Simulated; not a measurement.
Does the structure type survive?

The calculation used DFT PBEsol, scalar-relativistic, plane waves, PAW. Settings: cutoff 420 eV, Γ-centred meshes no coarser than 0.19 Å⁻¹ for metals and 0.3 Å⁻¹ for insulators (2π included), Gaussian smearing.

Each formula is placed on the named type at a guessed volume, then cell and atoms relax at zero pressure without lowering the symmetry. Keeping the type says nothing about stability against other structures or lower symmetry. Neighbours of an atom are counted within 25 % of the shortest distance of their pair. The atoms listed around a site end at a clear gap in distance instead, so their number can differ.

Spin–orbit coupling is left out.

**Question.** Hf on the black phosphorus type (Cmce, No. 64): does the type hold?

**Answer.** No, it ends in Fmmm (No. 69) with a = 3.145 Å, b = 5.263 Å, c = 10.621 Å. Around Hf lie 9 Hf at 2.87–3.14 Å and 2 Hf at 3.59 Å (next Hf at 4.20 Å).

**Question.** Ba on the alpha-mercury type (R-3m, No. 166): does the type hold?

**Answer.** No, it turns into the fcc structure, Fm-3m (No. 225), a = 6.161 Å. Around Ba lie 12 Ba at 4.36 Å.

**Question.** Does Ba keep the alpha-gallium type (Cmce, No. 64)?

**Answer.** No, it ends in Fmmm (No. 69) with a = 4.341 Å, b = 7.094 Å, c = 14.996 Å. Ba is coordinated by 1 Ba at 3.85 Å and 8 Ba at 4.16–4.34 Å (next Ba at 5.09 Å).

**Question.** Hf on the alpha-boron type (R-3m, No. 166): does the type hold?

**Answer.** Only loosely: the neighbours stay the same, but the proportions of the cell change a good deal: a = 7.217 Å, c = 21.784 Å. Hf on Wyckoff site h (6 atoms of the primitive cell) has 6 Hf at 2.91–2.95 Å; Hf on Wyckoff site h (6 atoms of the primitive cell) is coordinated by 7 Hf at 2.86–2.95 Å.

Time and hardware: 4 timed runs behind this (PBEsol cell relaxation) needed 9.4 s to 11 min of wall time each, on 1 to 4 threads (processor not recorded). The program was a development build.
